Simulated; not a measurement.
The calculation used an electronic-structure code, DFT PBE, scalar-relativistic, plane waves, PAW. All cells share a 420 eV cutoff and Γ-centred k meshes spaced at most about 0.3 Å⁻¹ (about 0.25 or finer for metals, 2π included). No spin polarisation.

All energies are static (0 K, no zero-point motion).

Compare these two cells of SnBi4Te, each relaxed at this level.

A.

```
CELL_PARAMETERS angstrom
4.53899 0.00000 0.00000
-2.26949 3.93088 0.00000
0.00000 0.00000 12.11184
ATOMIC_POSITIONS crystal
Sn 0.33333 0.66667 0.43020
Bi 0.00000 0.00000 0.76516
Bi 0.33333 0.66667 0.90101
Bi 0.66667 0.33333 0.10553
Bi 0.00000 0.00000 0.24135
Te 0.66667 0.33333 0.55674
```

B.

```
CELL_PARAMETERS angstrom
4.60988 0.00000 0.00000
0.00000 4.60988 0.00000
0.00000 0.00000 9.67780
ATOMIC_POSITIONS crystal
Sn 0.00000 0.00000 0.00000
Bi 0.50000 0.50000 0.66933
Bi 0.50000 0.50000 0.33067
Bi 0.00000 0.00000 0.67318
Bi 0.00000 0.00000 0.32682
Te 0.50000 0.50000 0.00000
```

Question: Which arrangement of the elements on these sites is preferred, and by what margin?

Answer: A is lower, by 44 meV/atom. The two share one framework of sites and differ in which element sits where. A has space group P3m1 (No. 156), 36.0 Å³/atom and no gap on its mesh; B has space group P4/mmm (No. 123), 34.3 Å³/atom and no gap. Counting Bi or Sn atoms around Te (for each partner element, those within 1.25 times its shortest distance or 1.15 times the sum of covalent radii, where it is the nearest in units of that sum or under 1.3; a plus sign parts groups by distance over the sum of covalent radii), A has Te 3+3 and B has Te 6. The lower one is the more open, so pressure narrows the difference. In A, around Sn lie 3 Te at 3.04 Å and 3 Bi at 3.48 Å; Bi on its first site is surrounded by 3 Bi at 3.09 Å and 3 Te at 3.64 Å; Te is surrounded by 3 Sn at 3.04 Å and 3 Bi at 3.64 Å; 3 more sites not described. In B, Sn is surrounded by 2 Bi at 3.16 Å and 4 Te at 3.26 Å; Bi on its first site has 1 Te at 3.20 Å and 5 Bi at 3.26–3.28 Å; around Te lie 2 Bi at 3.20 Å and 4 Sn at 3.26 Å; 1 more site not described. Both come from invented guesses.

Spin–orbit coupling, which can matter for Bi and Te, is left out. Cells relaxed within their symmetry can be saddle points.
